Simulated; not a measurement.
How an unstable PIr2 structure lowers its energy

All numbers below come from DFT PBE, scalar-relativistic, plane waves, PAW. All cells share a 420 eV cutoff and Γ-centred k meshes spaced at most 0.3 Å⁻¹ (0.19 for metals, 2π included).

The start was the AlB2 type (P6/mmm, No. 191), relaxed within its symmetry. A cell of 6 atoms (2 times the primitive one) was then disturbed at random, relaxed without symmetry and relaxed once more on a fine mesh. The k mesh leaves about 4 meV/atom of noise in metals. Spin–orbit coupling is left out.

Before:

```cif
data_structure
_symmetry_space_group_name_H-M 'P6/mmm'
_symmetry_Int_Tables_number 191
_cell_length_a 4.3421
_cell_length_b 4.3421
_cell_length_c 2.7789
_cell_angle_alpha 90.000
_cell_angle_beta 90.000
_cell_angle_gamma 120.000
_cell_volume 45.37
loop_
_atom_site_label
_atom_site_type_symbol
_atom_site_symmetry_multiplicity
_atom_site_Wyckoff_symbol
_atom_site_fract_x
_atom_site_fract_y
_atom_site_fract_z
_atom_site_occupancy
P1 P 1 a 0.00000 0.00000 0.00000 1
Ir1 Ir 2 d 0.33333 0.66667 0.50000 1
```

After:

```
P Ir
1.0
     4.12917    0.00000    0.00000
    -1.06648    4.36971    0.00000
    -0.06167   -0.95938    5.11705
P Ir
2 4
Direct
  0.23917 0.10317 0.96700
  0.74854 0.89514 0.43253
  0.81881 0.28254 0.81257
  0.61506 0.32951 0.31533
  0.39095 0.67110 0.73563
  0.18746 0.71854 0.23695
```

Problem. Is this a distortion of the same structure or a reconstruction, and what lowers the energy?

Solution. A reconstruction, from P6/mmm (No. 191) to P1 (No. 1). Ir–P bonds form, at 2.27 Å where the closest pair was 2.87 Å apart; each Ir has on average 6 Ir contacts in place of 5, longer on average (2.62 → 2.78 Å).

Problem. What does it gain?

Solution. 779 meV/atom, with the volume going from 15.12 to 15.39 Å³/atom. Against the elements the energy goes from 0.64 to -0.14 eV/atom.

Cost: 4 runs of about 13 core-minutes in all, on Intel Xeon 6975P-C (Granite Rapids) (shared hosts).